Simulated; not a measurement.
## SrB3Pd2 under compression: one row to predict

It was reached by relaxing an invented guess, and it needn't be the stable form of this composition.

Method: DFT PBE, scalar-relativistic, plane waves, PAW. Plane waves to 420 eV, a 6×6×10 mesh through Γ for the 6-atom cell and 0.10 eV Gaussian smearing; no spin polarisation.

```cif
data_structure
_symmetry_space_group_name_H-M 'P 1'
_symmetry_Int_Tables_number 1
_cell_length_a 5.1292
_cell_length_b 5.1292
_cell_length_c 3.0688
_cell_angle_alpha 90.000
_cell_angle_beta 90.000
_cell_angle_gamma 110.445
_cell_volume 75.65
loop_
_atom_site_label
_atom_site_type_symbol
_atom_site_fract_x
_atom_site_fract_y
_atom_site_fract_z
_atom_site_occupancy
Sr1 Sr 0.50000 0.50000 0.00000 1
B1 B 0.10781 0.89219 0.00000 1
B2 B 0.89219 0.10781 0.00000 1
B3 B 0.00000 0.00000 0.50000 1
Pd1 Pd 0.00000 0.50000 0.50000 1
Pd2 Pd 0.50000 0.00000 0.50000 1
```

The cell was set to several volumes, with shape and atoms relaxed at each where symmetry leaves them free. Pressure is positive in compression, and energies count from the lowest row. No row has a gap on its mesh.

```csv
row,V (Å³/atom),P (GPa),ΔE (meV/atom)
1,11.095,24.06,101.1
2,11.474,16.44,53.5
3,11.852,?,?
4,12.230,4.57,5.3
5,12.608,0.00,0.0
6,12.987,-3.83,4.6
7,13.365,-7.03,17.6
8,13.869,-10.47,45.3
```

Question: Find B = −V·ΔP/ΔV from rows 4 and 6 and from rows 1 and 2, and from the two its slope B′ and its value B0 at zero pressure.

Answer: Rows 4 and 6 give −(12.230 + 12.987)/2 × (-3.83 − (4.57))/(12.987 − 12.230) = 139.9 GPa at a mean pressure of 0.37 GPa. Rows 1 and 2 give −(11.095 + 11.474)/2 × (16.44 − (24.06))/(11.474 − 11.095) = 226.9 GPa at a mean pressure of 20.25 GPa. So B′ = (226.9 − 139.9)/(20.25 − (0.37)) = 4.38 and B0 = 139.9 − 4.38 × (0.37) = 138.3 GPa. A third-order Birch–Murnaghan fit to all the energies gives B0 = 139.0 GPa and B′ = 4.8.

Question: Estimate the pressure and energy of row 3.

Answer: From row 5, V0 = 12.608 × (1 + (0.00)/138.3) = 12.608 Å³/atom. Murnaghan's form P = (B0/B′)·[(V0/V)^B′ − 1] gives (138.3/4.38) × [(12.608/11.852)^4.38 − 1] = 9.82 GPa; the computed pressure is 10.00 GPa, so the estimate is off by -0.18 GPa. The work of compression from row 4, with the mean of the two pressures, gives ΔE = 5.3 + (9.82 + 4.57)/2 × (12.230 − 11.852)/160.2 × 1000 = 22.3 meV/atom (1 eV/Å³ = 160.2 GPa); the computed value is 22.4 meV/atom.

All volumes keep the k mesh of the relaxed cell. A later test with randomly moved atoms came back to the same energy, though modes that don't fit the test's cell weren't probed.

Wall-clock times with 6 atoms in the input, where recorded: PBE cell relaxation (2 runs), 27 to 57 s each; PBE fixed-volume relaxation (7 runs), 38 to 53 s each. They ran on one thread of Arm Neoverse V2. Launch command: `dft run input.yaml --threads 1 --pin off --max-ram 2560MiB --backend cpu --events-out ev --progress --plain --runs-dir out`. Each time covers all that its run computed. The hosts were shared, and the program was a development build.
